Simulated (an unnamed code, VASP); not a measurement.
# C (Fd-3m): VASP beside the unnamed code

One calculation is typed for both programs; each brings its own data sets. How far apart do they land? The cell is taken from a series of runs on this material, whose earlier steps may have relaxed, scaled, displaced or heated it; both programs get it as it stands.

Calculated with the unnamed code; plane waves, with VASP 6.6.1 beside it; PBE.

### 1. The structure

It takes space group Fd-3m (No. 227, cubic). The conventional cell has a = 3.572 Å, b = 3.572 Å, c = 3.572 Å, α = 90.00°, β = 90.00°, γ = 90.00°. C has 4 C at 1.55 Å nearest.

### 2. The unnamed code: single point, PBE

The unnamed code runs on its default PAW (the set named soft_2) files.

A single point takes one fixed geometry, so differences don't come from the geometry; what else differs is listed under the comparison.

Input file input.yaml:

```yaml
crystal:
  lattice:
    - [3.57156236, 0.0, 0.0]
    - [0.0, 3.57156236, 0.0]
    - [0.0, 0.0, 3.57156236]
  atoms:
    - { symbol: C, position: [0.0, 0.0, 0.0] }
    - { symbol: C, position: [0.0, 0.5, 0.5] }
    - { symbol: C, position: [0.5, 0.0, 0.5] }
    - { symbol: C, position: [0.5, 0.5, 0.0] }
    - { symbol: C, position: [0.25, 0.25, 0.25] }
    - { symbol: C, position: [0.25, 0.75, 0.75] }
    - { symbol: C, position: [0.75, 0.25, 0.75] }
    - { symbol: C, position: [0.75, 0.75, 0.25] }
basis:
  ecutwfc: 420.0
  ecutrho_ratio: 4
  xc_grid: 2
  fft_grid_basis: typed
  precision: f64
kpoints:
  mp_grid: { grid: [2, 2, 2] }
  band_path: { path: [VBM, CBM], npoints: 1 }
hamiltonian:
  pseudopotentials: { kind: paw }
scf:
  max_iter: 80
  self_checks: high
  occupations: { method: fermi_dirac, width: 0.01 }
checkpoint:
  write: "../host.relax.run"
  compress: false
  write_wavefunctions: true
  write_every: 100000
```

Launch:

```
$ dft run input.yaml --threads 4 --pin off --max-ram 8478MiB --backend cpu --events-out ev --progress --plain --runs-dir out
```

Numbers of over 12 decimals in the logs are rounded to 6 here.

The log of the run:

```text
Engine: dft, aarch64-unknown-linux-gnu
Pseudopotentials: kind: paw
Pseudopotential: C, paw, valence charge 4, recommended cutoff 420 eV (normal), C.paw
Functional definition: PBE
  parameter kappa = 0.804
  parameter beta = 0.066725
  exchange = pbe_x(kappa = kappa, mu = beta*pi^2/3)
  correlation = pbe_c(beta = beta)
Crystal: 8 atoms, lattice volume = 45.559 Å³
Basis set: ecut = 420 eV, 895 PW (Γ), exchange–correlation on 48×48×48 points (8 copies of the dense FFT grid, shifted against one another)
Bands: 24, of which v1, the nominal top of the filled ones, is band 16 counted from 1 (15 counted from 0)
Symmetry: 192 space group operations
Space group: Fd-3m (ITA 227), of the structure as read, at distance tolerance 3.6e-5 Å
k-points: 4 of 8
Non-local potential: C, projectors of the file, l = 0: 2, l = 1: 2, l = 2: 1
PAW form: soft (Blöchl's): semilocal exchange-correlation on the pseudo side does not see the compensation charge
PAW one-centre angular grid: C, 110 points (default); XC on 64 Gauss nodes
Initial density: superposition of atomic densities (neutral atoms: chi_scale 0, normalization atom), corrected by the library's trained network
Initial wavefunctions: pseudopotential atomic-orbital guess
Functional: x = pbe(κ = 0.804, μ = 0.219515), c = pbe(β = 0.066725)
SCF iter   1: F=—  HF=-2005.739240 eV  |F-HF|=—  |Δ(HF+E_count)|=         —  Δρ=4.95e-3  dr2=8.00e-3  ethr=1.77e-3  ⟨swp⟩=5.2  Hψ=450  notcnv=0
preconditioner: auto → Resta (q_TF=auto, 2.572 Å⁻¹)  ε∞=4.2  [insulator: Δε(μ)=4.446 eV  Ē_g=17.327 eV  σ=0.010 eV  W_gap=1.00  n_scr=18 (ndim 8)  ℏωp=31.1 eV  f_vac=0.000  D(μ)=0.00/eV (n_scr^D=0)  ε∞_Penn≈4.2]
SCF iter   2: F=—  HF=-2005.736348 eV  |F-HF|=—  |Δ(HF+E_count)|=   2.89e-3  Δρ=2.69e-3  dr2=2.49e-3  ethr=2.50e-5  ⟨swp⟩=2.2  Hψ=174  notcnv=0  defer=10
SCF iter   3: F=—  HF=-2005.735458 eV  |F-HF|=—  |Δ(HF+E_count)|=   8.90e-4  Δρ=2.52e-4  dr2=9.12e-6  ethr=7.78e-6  ⟨swp⟩=2.2  Hψ=164  notcnv=0  defer=10
SCF iter   4: F=—  HF=-2005.735728 eV  |F-HF|=—  |Δ(HF+E_count)|=   2.70e-4  Δρ=5.15e-5  dr2=1.06e-6  ethr=2.85e-8  ⟨swp⟩=2.2  Hψ=133  notcnv=0  defer=10
iter 5 did not close the SCF: its close was put off for the readings that it lacked (scf_convergence_deferred on its scf_iter line)
SCF iter   5: F=-2005.735728 eV  HF=-2005.735728 eV  |F-HF|=1.33e-8  |Δ(HF+E_count)|=   5.71e-8  Δρ=4.68e-6  dr2=2.65e-9  ethr=3.32e-9  ⟨swp⟩=2.5  Hψ=155  notcnv=0  defer=10
SCF iter   6: F=-2005.735728 eV  HF=-2005.735728 eV  |F-HF|=1.04e-10  |Δ(HF+E_count)|=   1.45e-8  Δρ=3.26e-7  dr2=1.82e-11  ethr=8.29e-12  ⟨swp⟩=3.5  Hψ=332  notcnv=0
SCF 1 converged in 6 iterations: F = -2005.735728 eV  dr2 = 1.82e-11
  greatest PAW one-centre occupation: 0.639 electrons in one spin orbital (limit 2), on the C atom at site 7 (counted from 0), in its partial waves of l = 0
NSCF: frozen V_eff on 20 k-points
NSCF: frozen V_eff on 20 k-points
[...]
SCF converged after 6 iterations
Free energy (F): -2005.735728 eV
Harris-Foulkes:  -2005.735728 eV  (|F-HF|=1.04e-10)
Internal energy: -2005.735728 eV  (E = F + TS)
E sigma→0 (E₀):  -2005.735728 eV
Fermi energy:    15.495115 eV
--- Per-component energies (eV) ---
  E_band       = 139.082070
  E_kinetic    = 740.187773
  E_local      = -493.719972  (includes V_loc(G=0)·N_el)
  E_nonlocal   = 212.796231
  E_hartree    = 108.456306
  E_xc         = -389.393286
  E_vxc        = -483.381991  (∫ρ·V_xc dr)
  E_paw        = -794.096686  (= ΣΔE_a)
  E_vpaw       = -53.712635  (= ΣTr[D̂ρ^β])
  E_aug_tail   = 0.000074  (compensation charges beyond the density's cutoff)
  E_ewald      = -1389.966170
  E_smearing   = -0.000000  (= −TS)
  E_closure    = -0.000000  (closes the sum)
  Σ components = -2005.735728   (vs F -2005.735728, Δ=0.00e0)
--- Band table (eV) ---
  k-point 0: bands = [... 12 lower, 6.9955, 13.2871, 13.2871, 13.2871, 18.0230, 18.0230, 18.0230, 18.0230, ... 4 higher]
  k-point 1: bands = [... 12 lower, 9.1708, 9.1708, 9.1708, 9.1708, 17.7101, 17.7101, 23.4767, 23.4767, ... 4 higher]
  k-point 2: bands = [... 12 lower, 10.2775, 10.2775, 10.2775, 10.2775, 21.1826, 21.1826, 21.1826, 21.1826, ... 4 higher]
  k-point 3: bands = [... 12 lower, 10.4865, 10.4865, 10.4865, 10.4865, 21.7246, 21.7246, 21.7246, 21.7246, ... 4 higher]
```

Elapsed: 1.7 s, on 4 threads of Arm Neoverse V2, shared host; peak memory 0.25 GiB.

### 3. VASP: single point, PBE

The same cell, functional, mesh and smearing now go to VASP, with its own data sets.

Lines of VASP's logs that name or quote its potential files are left out.

Input file INCAR:

```
SYSTEM = C
PREC = Accurate
ENCUT = 520
EDIFF = 1E-06
NELM = 120
ISMEAR = -1
SIGMA = 0.01
LREAL = .FALSE.
ALGO = Normal
GGA = PE
NBANDS = 24
LORBIT = 11
LWAVE = .FALSE.
LCHARG = .FALSE.
ISIF = 2
LASPH = .TRUE.
GGA_COMPAT = .FALSE.
EFERMI = MIDGAP
KPAR = 4
```

Input file POSCAR:

```
C
1.0
    3.5715623600      0.0000000000      0.0000000000
    0.0000000000      3.5715623600      0.0000000000
    0.0000000000      0.0000000000      3.5715623600
C
8
Direct
    1.0000000000      1.0000000000      1.0000000000
    1.0000000000      0.5000000000      0.5000000000
    0.5000000000      1.0000000000      0.5000000000
    0.5000000000      0.5000000000      1.0000000000
    0.2500000000      0.2500000000      0.2500000000
    0.2500000000      0.7500000000      0.7500000000
    0.7500000000      0.2500000000      0.7500000000
    0.7500000000      0.7500000000      0.2500000000
```

Input file KPOINTS:

```
Automatic mesh
0
Gamma
2 2 2
0 0 0
```

Potentials, in the order of the species: C (PBE family, release 64).

Launch:

```
$ mpirun -np 8 vasp_std
```

The log of the run:

```text
[banner, memory and clock lines left out]
running    8 mpi-ranks, on    1 nodes
 distrk:  each k-point on    2 cores,    4 groups
 distr:  one band on    1 cores,    2 groups

 POSCAR found type information on POSCAR C
 POSCAR found :  1 types and       8 ions
|                                                                             |
|           W    W    AA    RRRRR   N    N  II  N    N   GGGG   !!!           |
|           W    W   A  A   R    R  NN   N  II  NN   N  G    G  !!!           |
|           W    W  A    A  R    R  N N  N  II  N N  N  G       !!!           |
|           W WW W  AAAAAA  RRRRR   N  N N  II  N  N N  G  GGG   !            |
|           WW  WW  A    A  R   R   N   NN  II  N   NN  G    G                |
|           W    W  A    A  R    R  N    N  II  N    N   GGGG   !!!           |
|                                                                             |
|     For optimal performance we recommend to set                             |
|       NCORE = 2 up to number-of-cores-per-socket                            |
|     NCORE specifies how many cores store one orbital (NPAR=cpu/NCORE).      |
|     This setting can greatly improve the performance of VASP for DFT.       |
|     The default, NCORE=1 might be grossly inefficient on modern             |
|     multi-core architectures or massively parallel machines. Do your        |
|     Unfortunately you need to use the default for GW and RPA                |
|     calculations (for HF NCORE is supported but not extensively tested      |
|     yet).                                                                   |
|                                                                             |

 LDA part: xc-table for (Slater+PW92), standard interpolation
 POSCAR, INCAR and KPOINTS ok, starting setup
 FFT: planning ... GRIDC
 FFT: planning ... GRID_SOFT
 FFT: planning ... GRID
 WAVECAR not read
 entering main loop
       N       E                     dE             d eps       ncg     rms          rms(c)
DAV:   1     0.784730037055E+02    0.78473E+02   -0.17515E+04   192   0.133E+03
DAV:   2    -0.694293803138E+02   -0.14790E+03   -0.13979E+03   272   0.236E+02
DAV:   3    -0.745872055646E+02   -0.51578E+01   -0.51279E+01   224   0.404E+01
DAV:   4    -0.746728952528E+02   -0.85690E-01   -0.85585E-01   264   0.464E+00
DAV:   5    -0.746745956237E+02   -0.17004E-02   -0.17002E-02   216   0.626E-01    0.112E+01
DAV:   6    -0.726836492590E+02    0.19909E+01   -0.13289E+00   240   0.655E+00    0.674E+00
DAV:   7    -0.720050709795E+02    0.67858E+00   -0.15718E+00   208   0.733E+00    0.152E+00
DAV:   8    -0.720127698744E+02   -0.76989E-02   -0.38997E-02   248   0.103E+00    0.849E-02
DAV:   9    -0.720129156533E+02   -0.14578E-03   -0.53045E-04   232   0.141E-01    0.375E-02
DAV:  10    -0.720130090841E+02   -0.93431E-04   -0.88953E-05   232   0.709E-02    0.335E-03
DAV:  11    -0.720130085766E+02    0.50752E-06   -0.11171E-06   184   0.653E-03
   1 F= -.72013009E+02 E0= -.72013009E+02  d E =0.000000E+00
```

OUTCAR, selected parts (step 3):

```text
ion  position               nearest neighbor table
   1  0.000  0.000  0.000-   5 1.55   6 1.55   7 1.55   8 1.55
   2  0.000  0.500  0.500-   5 1.55   6 1.55   7 1.55   8 1.55
   3  0.500  0.000  0.500-   5 1.55   6 1.55   7 1.55   8 1.55
   4  0.500  0.500  0.000-   5 1.55   6 1.55   7 1.55   8 1.55
   5  0.250  0.250  0.250-   1 1.55   2 1.55   3 1.55   4 1.55
   6  0.250  0.750  0.750-   1 1.55   2 1.55   3 1.55   4 1.55
   7  0.750  0.250  0.750-   1 1.55   2 1.55   3 1.55   4 1.55
   8  0.750  0.750  0.250-   1 1.55   2 1.55   3 1.55   4 1.55

  LATTYP: Found a simple cubic cell.
 ALAT       =     3.5715623600

 Subroutine GETGRP returns: Found 48 space group operations
 (whereof 24 operations were pure point group operations)

The static configuration has the point symmetry T_d .
 The point group associated with its full space group is O_h .

 Found      4 irreducible k-points:

   k-points           NKPTS =      4   k-points in BZ     NKDIM =      4   number of bands    NBANDS=     24

   dimension x,y,z NGX =    28 NGY =   28 NGZ =   28
   dimension x,y,z NGXF=    56 NGYF=   56 NGZF=   56

   ENCUT  =  520.0 eV  38.22 Ry    6.18 a.u.   6.64  6.64  6.64*2*pi/ulx,y,z

   NELECT =      32.0000    total number of electrons

 k-points in reciprocal lattice and weights: Automatic mesh
   0.00000000  0.00000000  0.00000000       0.125
   0.50000000  0.00000000  0.00000000       0.375
   0.50000000  0.50000000  0.00000000       0.375
   0.50000000  0.50000000  0.50000000       0.125

 average (electrostatic) potential at core
       1 -45.3633       2 -45.3633       3 -45.3633       4 -45.3633       5 -45.3633
       6 -45.3633       7 -45.3633       8 -45.3633

 E-fermi :  11.9236

 k-point     1 :       0.0000    0.0000    0.0000
  band No.  band energies     occupation
    ...
     12       3.4326      2.00000
     13       3.4326      2.00000
     14       9.7151      2.00000
     15       9.7151      2.00000
     16       9.7151      2.00000
     17      14.4427      0.00000
     18      14.4427      0.00000
     19      14.4427      0.00000
     20      14.4427      0.00000
     21      14.4427      0.00000
    ...

 k-point     2 :       0.5000    0.0000    0.0000
  band No.  band energies     occupation
    ...
     12       5.2011      2.00000
     13       5.6031      2.00000
     14       5.6031      2.00000
     15       5.6031      2.00000
     16       5.6031      2.00000
     17      14.1321      0.00000
     18      14.1321      0.00000
     19      19.9141      0.00000
     20      19.9141      0.00000
     21      20.3034      0.00000
    ...

 k-point     3 :       0.5000    0.5000    0.0000
  band No.  band energies     occupation
    ...
     12       2.1229      2.00000
     13       6.7109      2.00000
     14       6.7109      2.00000
     15       6.7109      2.00000
     16       6.7109      2.00000
     17      17.6086      0.00000
     18      17.6086      0.00000
     19      17.6086      0.00000
     20      17.6086      0.00000
     21      19.6875      0.00000
    ...

  Total        0.8797710      0.8797710      0.8797710      0.0000000      0.0000000      0.0000000
  in kB       30.9389460     30.9389460     30.9389460      0.0000000      0.0000000      0.0000000
  external PRESSURE =      30.9389460 kB  Pullay stress =       0.0000000 kB

  energy-cutoff  :      520.00
  volume of cell :       45.56
      direct lattice vectors                 reciprocal lattice vectors
     3.571562360  0.000000000  0.000000000     0.279989511  0.000000000  0.000000000
     0.000000000  3.571562360  0.000000000     0.000000000  0.279989511  0.000000000
     0.000000000  0.000000000  3.571562360     0.000000000  0.000000000  0.279989511

 POSITION                                       TOTAL-FORCE (eV/Angst)
 -----------------------------------------------------------------------------------
      0.00000      0.00000      0.00000         0.000000     -0.000000      0.000000
      0.00000      1.78578      1.78578         0.000000      0.000000     -0.000000
      1.78578      0.00000      1.78578         0.000000     -0.000000      0.000000
      1.78578      1.78578      0.00000         0.000000      0.000000      0.000000
      0.89289      0.89289      0.89289        -0.000000      0.000000     -0.000000
      0.89289      2.67867      2.67867        -0.000000      0.000000     -0.000000
      2.67867      0.89289      2.67867        -0.000000      0.000000     -0.000000
      2.67867      2.67867      0.89289        -0.000000     -0.000000      0.000000
 -----------------------------------------------------------------------------------
    total drift:                                0.000000      0.000000      0.000000

  FREE ENERGIE OF THE ION-ELECTRON SYSTEM (eV)
  ---------------------------------------------------
  free  energy   TOTEN  =       -72.0130085766 eV

  energy  without entropy=      -72.0130085766  energy(sigma->0) =      -72.01300858

 total charge
# of ion       s       p       d       tot
------------------------------------------
    1        0.822   1.757   0.000   2.579
    2        0.822   1.757   0.000   2.579
    3        0.822   1.757   0.000   2.579
    4        0.822   1.757   0.000   2.579
    5        0.822   1.757   0.000   2.579
    6        0.822   1.757   0.000   2.579
    7        0.822   1.757   0.000   2.579
    8        0.822   1.757   0.000   2.579
--------------------------------------------------
tot          6.576  14.052   0.000  20.628

[... 1 further part left out ...]
```

The run ends at a pressure of 3.09 GPa.

### 4. Differences

Known differences besides the potentials themselves: the cutoff is 420 eV in the unnamed code and 520 eV in VASP. Total energies have different zeros and are not compared.

Compared:

```csv
quantity,unnamed code,VASP,difference
gap on the k mesh (eV),4.423,4.417,+0.006
```

A gap on the mesh is an upper bound, since the band edges may lie between its points.

### 5. What came out

```yaml
difference_in_gap_on_the_k_mesh_single_point_pbe: 0.0060 eV
```

**Reading.** The difference in gap on the k mesh is 0.0060 eV (single point, PBE), within the 0.08 eV picked in this series as the mark of a large difference. Such differences can come from data sets, numerical settings and the points named under the comparisons, not from the functional's error against experiment.

[Lines on the potential files, build, host, timing and source positions are cut from VASP's logs without a mark.]

[Logs are printed without paths, hosts, clocks, repeated set-up lines and the standing remarks that a program may print on its own settings, such as how far it seeks lower states.]

[Hosts, paths, dates, database ids (printed as entryN), source tags and the programs' standing remarks are cut or masked in the printed files.]

[VASP runs that did not converge can be left out without a line of their own.]
